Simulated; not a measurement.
Theory: DFT PBE, scalar-relativistic, plane waves, PAW. All cells share a 420 eV cutoff and Γ-centred k meshes spaced at most about 0.3 Å⁻¹ (about 0.25 or finer for metals, 2π included). No spin polarisation.

These are static total energies at zero pressure.

Task: Which of these relaxed structures of BaHgI4 is the lowest in energy?
A.

```xyz
6
Lattice="5.3769 0.0000 0.0000 0.0000 5.3769 0.0000 0.0000 0.0000 10.2323" Properties=species:S:1:pos:R:3 pbc="T T T"
Ba    0.0000    0.0000    4.4068
Hg    0.0000    0.0000    0.3572
I     0.0000    2.6884    1.7588
I     2.6884    0.0000    1.7588
I     0.0000    0.0000    7.8657
I     2.6884    2.6884    5.1735
```

B.

```xyz
6
Lattice="4.7183 0.0000 0.0000 -2.3592 4.0862 0.0000 0.0000 0.0000 15.5506" Properties=species:S:1:pos:R:3 pbc="T T T"
Ba    0.0000    0.0000    7.7753
Hg    0.0000    0.0000    0.0000
I     2.3592    1.3621   13.9605
I     2.3592    1.3621    5.7239
I     0.0000    2.7241    9.8267
I     0.0000    2.7241    1.5901
```

C.

```xyz
6
Lattice="7.7868 0.0000 0.0000 0.0000 4.7244 0.0000 -0.1267 0.0000 8.2797" Properties=species:S:1:pos:R:3 pbc="T T T"
Ba   -0.0634    2.3622    4.1398
Hg    0.0000    0.0000    0.0000
I     1.8222    0.0000    2.4930
I     6.0337    2.3622    1.1169
I     1.6263    2.3622    7.1628
I     5.8379    0.0000    5.7867
```

D.

```xyz
6
Lattice="5.0484 0.0000 0.0000 -1.0921 7.5243 0.0000 -1.8216 -0.3090 8.7603" Properties=species:S:1:pos:R:3 pbc="T T T"
Ba    1.6872    0.0942    4.4585
Hg    3.6677    7.1276    0.5090
I    -0.8454    2.0346    5.4892
I     0.6483    5.4331    7.2818
I     1.5422    1.5078    1.1775
I     3.1388    5.6033    2.9849
```

E.

```xyz
6
Lattice="4.2989 -4.5577 0.0000 4.2989 4.5577 0.0000 -1.3096 0.0000 8.0260" Properties=species:S:1:pos:R:3 pbc="T T T"
Ba    3.6441    0.0000    4.0130
Hg   -0.6548    0.0000    4.0130
I     4.9510   -2.6262    5.8444
I     2.3373   -2.6262    2.1816
I     2.3373    2.6262    2.1816
I     4.9510    2.6262    5.8444
```

Result: D. The next of these, C, lies 49 meV/atom higher. Forms: D P1; C P2/m; B P-3m1; E C2/m; A P4mm. Counting I atoms around Ba and Hg (those within 1.25 times the shortest such distance or 1.15 times the sum of covalent radii; a plus sign parts nearer from farther groups): D has Ba 6, Hg 3; C has Ba 6, Hg 6; B has Ba 6, Hg 6; E has Ba 4+4, Hg 4; A has Ba 1+8, Hg 1+4. Origin: A, B, C and E, invented; D, invented, then shaken at random and relaxed again.

For metals, differences of a few meV/atom aren't resolved. No dispersion correction is applied, so the spacing and binding between layers, chains or molecules are poorly described (P1, P2/m, P-3m1, C2/m), and this can change margins and order among such cells. These runs have no spin–orbit coupling, which can matter for Hg and I. Cells relaxed within their symmetry can be saddle points. Some candidate types were left out of the draw beforehand, so a known form may be missing.
